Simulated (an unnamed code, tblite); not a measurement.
# NiSe₂ with GFN2-xTB from a Python script

These are simulated results from tblite 0.8.0, not measurements. The cell was built from a prototype and was relaxed with r2SCAN in plane waves (unnamed code). It may be hypothetical. It is a single sheet, repeated along a and b, with vacuum along c. All runs are without spin polarisation, and a magnetic state may lie lower.

In-plane lattice: a = 3.538 Å, b = 3.538 Å, γ = 120.0°; thickness between the outer nuclei 2.52 Å. Around Ni lie 6 Se at 2.40 Å; around Se lie 3 Ni at 2.40 Å and 1 Se at 2.52 Å.

tblite solves periodic systems at the zone centre alone, so the script builds a cluster of 3×3×1 conventional cells (27 atoms), which folds in a coarse mesh of k points.

The script, run.py:

```python
import json
from ase import Atoms
from ase.build import make_supercell
from ase.units import Bohr, GPa, Hartree
from tblite.interface import Calculator

atoms = Atoms(['Ni', 'Se', 'Se'],
              cell=[[3.53771594, 0.0, 0.0], [-1.76885797, 3.06375188, 0.0], [0.0, 0.0, 30.12193664]],
              scaled_positions=[[0.333333333, 0.666666667, 0.29878557], [0.666666667, 0.333333333, 0.340546022], [0.666666667, 0.333333333, 0.257025118]],
              pbc=True)
cluster = make_supercell(atoms, [[3, 0, 0], [0, 3, 0], [0, 0, 1]])
calc = Calculator('GFN2-xTB', cluster.numbers, cluster.positions / Bohr, lattice=cluster.cell[:] / Bohr, periodic=cluster.pbc)
calc.set('temperature', 0.02 / Hartree)
calc.set('max-iter', 150)
res = calc.singlepoint()
levels = res.get('orbital-energies') * Hartree
nv = round(res.get('orbital-occupations').sum() / 2)
cells = len(cluster) // len(atoms)
out = {'energy_per_cell': res.get('energy') * Hartree / cells, 'homo': levels[nv - 1], 'lumo': levels[nv],
       'stress': (-res.get('virial') * Hartree / cluster.get_volume() / GPa).tolist(), 'charges': res.get('charges')[:len(atoms)].tolist(), 'electrons': 2 * nv / cells}
json.dump(out, open('results.json', 'w'))
for key, value in out.items():
    print(key, value)
```

Command: `python run.py`.

What it printed:

```
------------------------------------------------------------
  cycle        total energy    energy error   density error
------------------------------------------------------------
      1     -100.8441126923  -1.0091006E+02   5.8534181E-01
      2     -101.2423034021  -3.9819071E-01   3.7191271E-01
      3     -101.2530354374  -1.0732035E-02   2.0369477E-01
      4     -101.2369731610   1.6062276E-02   1.0755061E-01
      5     -101.2957304208  -5.8757260E-02   2.7005181E-02
      6     -101.2926317356   3.0986852E-03   2.6733099E-02
      7     -101.2985509032  -5.9191677E-03   8.9670960E-03
      8     -101.2991118069  -5.6090363E-04   3.4354565E-03
      9     -101.2992504106  -1.3860368E-04   4.9383612E-04
     10     -101.2992509848  -5.7423773E-07   7.5193174E-05
     11     -101.2992510233  -3.8531567E-08   4.7071150E-05
     12     -101.2992510501  -2.6798062E-08   2.4578882E-05
     13     -101.2992510557  -5.5856049E-09   4.0788171E-06
------------------------------------------------------------

energy_per_cell -306.2770027173389
homo -9.929713457040673
lumo -9.929712072651173
stress [[0.45963043173131823, 1.6233619108984526e-06, 1.972912689032012e-12], [1.6233619108654456e-06, 0.4596323751572342, -1.1625782039347177e-12], [1.9729165993548594e-12, -1.1625599155054254e-12, -1.62058224366606]]
charges [-0.720236675091205, 0.3601158316997822, 0.3601162969179593]
electrons 22.0
```

The cycle table is in hartree for the whole cluster, and the lines after it are in eV (the energy for one cell). The printed stress is in GPa and positive in compression, and the pressure is its mean diagonal, here averaged over the vacuum too.

GFN2-xTB gives no gap at the points read. On the same cell, plane-wave PBE (unnamed code, 12×12×1 k points and the special points) gives no gap (an overlap of 0.57 eV at the points read) and r2SCAN no gap (an overlap of 0.46 eV at the points read); on shared hosts these took about 22 and 57 core-seconds on the 3-atom cell.

xTB was fitted mostly to molecules, and a small cluster samples few k points, so gaps, pressures and kinks along a curve can be far from a solid's.

The runs are scalar-relativistic, without spin-orbit coupling.
